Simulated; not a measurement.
**Band transport in Ga₂SbP**

These are results of DFT PBE, scalar-relativistic, plane waves, PAW, not measurements. Settings: 420 eV plane-wave cutoff, Γ-centred 12×12×6 mesh, Fermi-Dirac smearing of 0.15 eV. No spin polarisation.

Relaxed structure:
```
CELL_PARAMETERS angstrom
4.13112 0.00000 0.00000
-2.06556 3.57766 0.00000
0.00000 0.00000 6.84024
ATOMIC_POSITIONS crystal
Ga 0.00000 0.00000 0.52445
Ga 0.66667 0.33333 0.97785
Sb 0.66667 0.33333 0.37151
P 0.00000 0.00000 0.87419
```

The cell was built by swapping an element in a database structure (itself possibly hypothetical) and relaxing; it need not be the stable form of this composition. In a metal these results depend on the k mesh and the smearing. Spin–orbit coupling is left out, which matters for heavy elements. A semilocal functional can close a gap that the real compound has.

Constant relaxation time and rigid bands. The levels are interpolated over the whole zone and filled by a Fermi function at the stated temperature, with the chemical potential set by the electron count. Seebeck coefficients of a few μV/K are small differences and uncertain even in sign.

Q: Give the Drude plasma energies, the density of states at the chemical potential and σ/τ at 300 K.

A:
```
Plasma energy xx, yy, zz                : 0.99, 0.99, 0.48 eV
Density of states (thermally broadened) : 0.23 states/eV/cell
Conductivity over τ, xx, yy, zz         : 0.2, 0.2, 0.0 ×10²⁰ (Ω·m·s)⁻¹
```

Q: And the Seebeck coefficient (μV/K)?

A:
```csv
T (K),Sxx,Syy,Szz
300,-12.8,-12.8,16.1
600,-20.6,-20.6,29.7
900,-19.1,-19.1,24.5
```

Cost: 1 run of about 15 core-minutes, on Oxide Virtual Turin-like Processor (Zen 5) (shared hosts).